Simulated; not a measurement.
Cu Kα1 powder pattern (kinematic, no thermal factors).
| 2θ (°) | relative intensity | assignment |
| --- | --- | --- |
| 17.43 | 100 | 1 0 0 |
| 24.74 | 12 | 1 1 0 |
| 30.42 | 15 | 1 1 1 |
| 35.27 | 71 | 2 0 0 |
| 39.60 | 51 | 2 1 0 |
| 43.56 | 5 | 2 1 1 |
| 50.74 | 49 | 2 2 0 |
| 54.06 | 26 | 3 0 0 |
| 57.25 | 2 | 3 1 0 |
| 60.32 | 5 | 3 1 1 |
| 63.31 | 16 | 2 2 2 |
| 66.21 | 11 | 3 2 0 |
| 69.06 | 2 | 3 2 1 |
| 74.59 | 7 | 4 0 0 |
| 77.31 | 14 | 4 1 0 |
| 79.99 | 1 | 4 1 1 |
| 82.65 | 2 | 3 3 1 |
| 85.29 | 20 | 4 2 0 |
| 87.93 | 10 | 4 2 1 |

The pattern is computed from a structure relaxed with the program, DFT PBE, scalar-relativistic, plane waves, PAW. No spin polarisation. Its elements are O, Sn, Zn.

Task: Give the structure.

Result: Zn$_{3}$SnO.
Space group Pm-3m (No. 221). a = 5.085 Å, b = 5.085 Å, c = 5.085 Å, α = 90.00°, β = 90.00°, γ = 90.00°
```
atom  site  symmetry       x       y       z
  Zn    3c    4/mm.m  0.0000  0.5000  0.5000
  Sn    1b      m-3m  0.5000  0.5000  0.5000
   O    1a      m-3m  0.0000  0.0000  0.0000
```

A pattern alone doesn't exclude other cells with like lines; this is the one computed.

Another cell of Zn3SnO relaxed alike, in Pm-3m, lies 0.89 eV/atom lower, so this cell isn't the stable form at this level.

It was reached by relaxing an invented guess, and it needn't be the stable form of this composition.

Wall-clock times with 5 atoms in the input, where recorded: PBE cell relaxation (2 runs), 60 to 77 s each; PBE single point, 2.1 min. They ran on one thread of AMD EPYC (Zen 3). Launch command: `dft run input.yaml --threads 1 --pin off --max-ram 2560MiB --backend cpu --events-out ev --progress --plain --runs-dir out`. Each time covers all that its run computed. The hosts were shared, so the times are rough. The program was a development build.
